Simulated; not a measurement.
TlCl under compression and expansion

```cif
data_structure
_symmetry_space_group_name_H-M 'Fm-3m'
_symmetry_Int_Tables_number 225
_cell_length_a 6.5310
_cell_length_b 6.5310
_cell_length_c 6.5310
_cell_angle_alpha 90.000
_cell_angle_beta 90.000
_cell_angle_gamma 90.000
_cell_volume 278.58
loop_
_atom_site_label
_atom_site_type_symbol
_atom_site_symmetry_multiplicity
_atom_site_Wyckoff_symbol
_atom_site_fract_x
_atom_site_fract_y
_atom_site_fract_z
_atom_site_occupancy
Tl1 Tl 4 a 0.00000 0.00000 0.00000 1
Cl1 Cl 4 b 0.50000 0.00000 0.00000 1
```

The runs use the primitive cell with vectors (0.000, 3.266, 3.266), (3.266, 0.000, 3.266), (3.266, 3.266, 0.000) Å, to which the k mesh refers.

The structure comes from a relaxation in the same program, started in the rocksalt type, and has space group Fm-3m. Whether it is a known phase or the ground state wasn't checked.

Spin–orbit coupling is left out, though it moves levels of the heavy atoms by tenths of an eV or more.

Methods: DFT, PBE, all-electron LAPW, scalar-relativistic; DFT, PBE, PAW with the program's default frozen-core files, scalar-relativistic.

For LAPW: a Γ-centred 12×12×12 k mesh, Fermi–Dirac smearing of 0.05 eV, basis error target 1 meV/atom, no spin polarisation. PAW takes a cutoff of 420 eV at this cell. The runs share mesh, smearing and spin set-up. Plane-wave (PAW) pressures include the program's estimate of the Pulay term.

The cell above is scaled evenly, with fractional coordinates and shape held.

| V/V(cell) | V (Å³/atom) | P, LAPW (GPa) | P, PAW (GPa) | gap on the k mesh, LAPW (eV) | free energy over the lowest listed, PAW (meV/atom) |
| --- | --- | --- | --- | --- | --- |
| 0.9500 | 33.081 | 1.07 | 1.07 | 2.39 | 5.6 |
| 0.9750 | 33.951 | 0.50 | 0.50 | 2.48 | 1.3 |
| 1.0000 | 34.822 | 0.01 | 0.01 | 2.56 | 0.0 |
| 1.0250 | 35.692 | -0.41 | -0.41 | 2.63 | 1.1 |
| 1.0500 | 36.563 | -0.77 | -0.78 | 2.69 | 4.4 |

**Question.** What do Birch–Murnaghan fits to the pressures give?

**Answer.** LAPW: V0 = 34.84 Å³/atom, B0 = 18 GPa, B0′ = 5.0; PAW: V0 = 34.84 Å³/atom, B0 = 18 GPa, B0′ = 5.0.

PAW's V0 lies -0.01 % from the all-electron value and its B0 0.1 %. Symmetry fixes shape and coordinates here, so this is the relaxed modulus.

Cost: 10 timed runs behind this (inputs of 2 atoms) needed 5.7 to 23 s of wall time each (median 15 s), on one thread of Arm Neoverse V1. Launch command: `dft run input.yaml --threads 1 --pin off --max-ram 2048MiB --backend cpu --events-out ev --progress --plain --runs-dir out`. The hosts were shared, so the times are rough. The program was a development build.
